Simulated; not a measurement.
Space group P6/mmm (No. 191). a = 6.613 Å, b = 6.613 Å, c = 3.898 Å, α = 90.00°, β = 90.00°, γ = 120.00°
```csv
atom,site,symmetry,x,y,z
Nb,2d,-6m2,0.3333,0.6667,0.5000
O,2c,-6m2,0.3333,0.6667,0.0000
O,3g,mmm,0.0000,0.5000,0.5000
```

Equation of state of this Nb$_{2}$O$_{5}$ structure (not necessarily the ground state), with shape and atoms relaxed at each volume where symmetry leaves them free. Computed with DFT PBE, scalar-relativistic, plane waves, PAW.

Cutoff 420 eV; k points 6×6×8 on the computed 7-atom cell (Γ-centred); Gaussian smearing, width 0.02 eV; no spin polarisation.

```json
{"V (Å³/atom)": "18.558", "E − E(largest V) (meV/atom)": "81.76", "P (GPa)": "21.76", "gap on mesh (eV)": "2.13"}
{"V (Å³/atom)": "19.191", "E − E(largest V) (meV/atom)": "9.60", "P (GPa)": "14.97", "gap on mesh (eV)": "2.05"}
{"V (Å³/atom)": "19.823", "E − E(largest V) (meV/atom)": "-37.79", "P (GPa)": "9.18", "gap on mesh (eV)": "1.97"}
{"V (Å³/atom)": "20.456", "E − E(largest V) (meV/atom)": "-64.00", "P (GPa)": "4.23", "gap on mesh (eV)": "1.89"}
{"V (Å³/atom)": "21.089", "E − E(largest V) (meV/atom)": "-72.12", "P (GPa)": "0.00", "gap on mesh (eV)": "1.82"}
{"V (Å³/atom)": "21.721", "E − E(largest V) (meV/atom)": "-64.81", "P (GPa)": "-3.60", "gap on mesh (eV)": "1.74"}
{"V (Å³/atom)": "22.354", "E − E(largest V) (meV/atom)": "-44.39", "P (GPa)": "-6.67", "gap on mesh (eV)": "1.68"}
{"V (Å³/atom)": "23.197", "E − E(largest V) (meV/atom)": "0.00", "P (GPa)": "-10.07", "gap on mesh (eV)": "1.59"}
```

Problem. Fit a third-order Birch–Murnaghan equation, E = E0 + (9V0B0/16)·[(x − 1)³B0' + (x − 1)²(6 − 4x)] with x = (V0/V)^(2/3), to E(V).

Solution. V0 = 21.09 Å³/atom, B0 = 130 GPa, B0' = 4.3.

The cell was found from a structure generator's guess, not taken from experiment.

Run time: one of the runs behind this, the PBE cell relaxation (7 atoms in its input), took 6.3 s on 4 threads of Arm Neoverse V2, with a peak memory of 0.53 GiB. Launch command: `dft run input.yaml --threads 4 --pin off --max-ram 8192MiB --backend cpu --events-out ev --progress --plain --runs-dir out`. The host was shared, so the time is rough. The program was a development build.
